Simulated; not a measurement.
**EuMnSbF: relaxation**

Input:

```yaml
crystal:
  lattice:
    - [4.23764, -0.001042, 0.003909]
    - [-0.001042, 4.233952, 0.002201]
    - [0.008554, 0.004816, 9.281403]
  atoms:
    - { symbol: Sb, position: [0.002667, 0.529047, 0.313055] }
    - { symbol: Sb, position: [0.495633, 0.96301, 0.671326] }
    - { symbol: Eu, position: [0.513039, 0.996166, 0.149333], spin: 7.0 }
    - { symbol: Eu, position: [0.011323, 0.530528, 0.853119], spin: -7.0 }
    - { symbol: Mn, position: [0.989055, 0.968513, 0.513323], spin: 4.5 }
    - { symbol: Mn, position: [0.488665, 0.503749, 0.506979], spin: -4.5 }
    - { symbol: F, position: [0.477271, 0.519011, 0.007107] }
    - { symbol: F, position: [0.990874, 0.003493, 0.013972] }
kpoints:
  mp_grid: { grid: [4, 4, 2], shift: [0.0, 0.5, 0.5] }
magnetization:
  spin_polarized: true
scf:
  occupations: { method: fermi_dirac }
  lower_state_search: "off"
hamiltonian:
  pseudopotentials: { kind: paw }
  xc: pbesol
basis:
  ecutwfc: 420
  fft_grid_basis: typed
relax:
  max_steps: 80
  cell: { p_target: 0.0 }
output:
  forces: true
  stress: true
  eigenvalues: true
  bader: false
  populations: true
  elf: true
  write_potential: true
  volumetric_format: npy
  dos:
    e_range: [-12, 8]
    de: 0.05
    projected: { site_lists: { Eu: [Eu], F: [F], Mn: [Mn], Sb: [Sb] } }
  write_density: true
checkpoint:
  read: saved_state
```

Run with:

```bash
dft run input.yaml --threads 2 --pin off --max-ram 4096MiB --backend cpu --events-out ev --progress --plain --runs-dir out
```

Origin of the cell: a strained cell with displaced atoms, so it need not be a known compound.

The smearing width isn't typed, so it takes its default of 0.1 eV.

The saved state is a converged single point of the same cell, with its larger moments on Eu3 up, Eu4 down, Mn5 up, Mn6 down.

Steps («new basis» is an SCF on plane waves selected anew at the same cell):

| step | ΔF (meV/atom) | max force component (eV/Å) | P (GPa) | volume (Å³) | SCF iterations | step was |
| --- | --- | --- | --- | --- | --- | --- |
| 1 | 0.0 | 1.459 | -1.95 | 166.53 | 17 | accepted |
| 2 | -77.5 | 0.339 | -0.70 | 159.02 | 26 | accepted |
| 3 | -83.5 | 0.120 | -0.28 | 156.66 | 18 | accepted |
| 4 | -83.9 | 0.037 | 0.01 | 156.21 | 14 | accepted |
| 5 | -84.0 | 0.010 | 0.02 | 156.10 | 14 | accepted |
| 6 | -82.6 | 0.010 | -0.08 | 156.10 | 15 | new basis |
| 7 | -82.6 | 0.010 | 0.02 | 155.80 | 11 | accepted |
| 8 | -82.6 | 0.010 | 0.02 | 155.80 | 10 | new basis |

Step 1, with forces in eV/Å:

```xyz
8
Lattice="4.238 -0.001 0.004 -0.001 4.234 0.002 0.009 0.005 9.281" Properties=species:S:1:pos:R:3:forces:R:3 pbc="T T T" step=1
Sb    0.013    2.241    2.907   -0.146   -0.886    1.126
Sb    2.105    4.080    6.235   -0.133    1.459    1.395
Eu    2.174    4.218    1.390   -0.341    0.422    0.237
Eu    0.055    2.250    7.919   -0.258   -0.435    0.187
Mn    4.195    4.102    4.770    0.246    0.641   -0.928
Mn    2.075    2.135    4.708    0.148   -1.095   -1.213
F     2.022    2.197    0.069    0.286   -0.240   -0.281
F     4.199    0.014    0.134    0.200    0.134   -0.522
```

Step 2, with forces in eV/Å:

```xyz
8
Lattice="4.186 0.000 0.003 0.000 4.149 0.004 0.006 0.008 9.158" Properties=species:S:1:pos:R:3:forces:R:3 pbc="T T T" step=2
Sb   -0.011    2.053    2.993   -0.001    0.022   -0.207
Sb    2.083    4.111    6.242   -0.030    0.339    0.122
Eu    2.118    4.178    1.395   -0.218   -0.008    0.159
Eu    0.020    2.136    7.816   -0.183   -0.197   -0.054
Mn    4.163    4.112    4.634    0.078    0.093    0.011
Mn    2.074    2.068    4.590    0.040   -0.158    0.074
F     2.034    2.138    0.028    0.195   -0.144    0.013
F     4.150    0.028    0.063    0.119    0.053   -0.117
```

Step 3, with forces in eV/Å:

```xyz
8
Lattice="4.148 0.002 0.000 0.002 4.122 0.000 0.000 -0.001 9.163" Properties=species:S:1:pos:R:3:forces:R:3 pbc="T T T" step=3
Sb   -0.014    2.068    2.969   -0.006   -0.003    0.001
Sb    2.061    4.127    6.258   -0.006    0.011    0.001
Eu    2.059    4.131    1.432    0.004   -0.003   -0.119
Eu   -0.016    2.068    7.796    0.002   -0.006    0.120
Mn    4.135    4.130    4.622    0.000    0.003    0.026
Mn    2.061    2.066    4.604   -0.002   -0.002   -0.025
F     2.057    2.070    0.028    0.003   -0.001    0.003
F     4.129    0.010    0.038    0.004    0.000   -0.008
```

Step 4, with forces in eV/Å:

```xyz
8
Lattice="4.149 0.001 0.000 0.001 4.116 0.000 0.000 0.000 9.147" Properties=species:S:1:pos:R:3:forces:R:3 pbc="T T T" step=4
Sb   -0.018    2.069    2.962    0.017   -0.005   -0.032
Sb    2.058    4.128    6.249    0.010   -0.018    0.002
Eu    2.063    4.119    1.415   -0.021    0.016    0.008
Eu   -0.012    2.060    7.798   -0.018    0.019   -0.009
Mn    4.132    4.131    4.615    0.003   -0.016    0.037
Mn    2.057    2.070    4.591   -0.004   -0.003    0.002
F     2.059    2.061    0.029    0.007    0.001    0.001
F     4.134    0.003    0.039    0.006    0.005   -0.010
```

Step 8, with forces in eV/Å:

```xyz
8
Lattice="4.154 0.000 0.000 0.000 4.112 0.000 0.000 0.000 9.122" Properties=species:S:1:pos:R:3:forces:R:3 pbc="T T T" step=8
Sb   -0.017    2.063    2.950    0.002    0.005    0.003
Sb    2.060    4.118    6.237    0.001    0.003   -0.010
Eu    2.061    4.119    1.412   -0.002   -0.002    0.001
Eu   -0.016    2.063    7.774   -0.002   -0.001   -0.001
Mn    4.137    4.119    4.610    0.001   -0.004    0.002
Mn    2.060    2.063    4.576   -0.001   -0.001    0.005
F     2.061    2.063    0.027    0.001   -0.001    0.004
F     4.138    0.007    0.038    0.000    0.000   -0.004
```

| Property | Result |
| --- | --- |
| Free energy lowered by | 82.6 meV/atom |
| Volume change | -6.44 % |
| Final pressure | 0.02 GPa |
| Relaxation steps listed | 8 |
| Formation energy (elements under the same functional, gases as molecules, uncorrected) | -1.654 eV/atom |
| Site moments at the end (small spheres, which read low) | Eu3 +6.6, Eu4 -6.6, Mn5 +3.3, Mn6 -3.3 μB |
| Total moment | 0.00 μB |

Caveats: f shells without a U or exact exchange are poorly placed; no spin-orbit coupling, though heavy elements are present; the k mesh is coarse if the cell is a metal; the magnetic state was chosen at the start cell and may not be the lowest after relaxing.

The run took 360 s of wall time on 2 CPU thread(s) of a shared host, from a saved density.
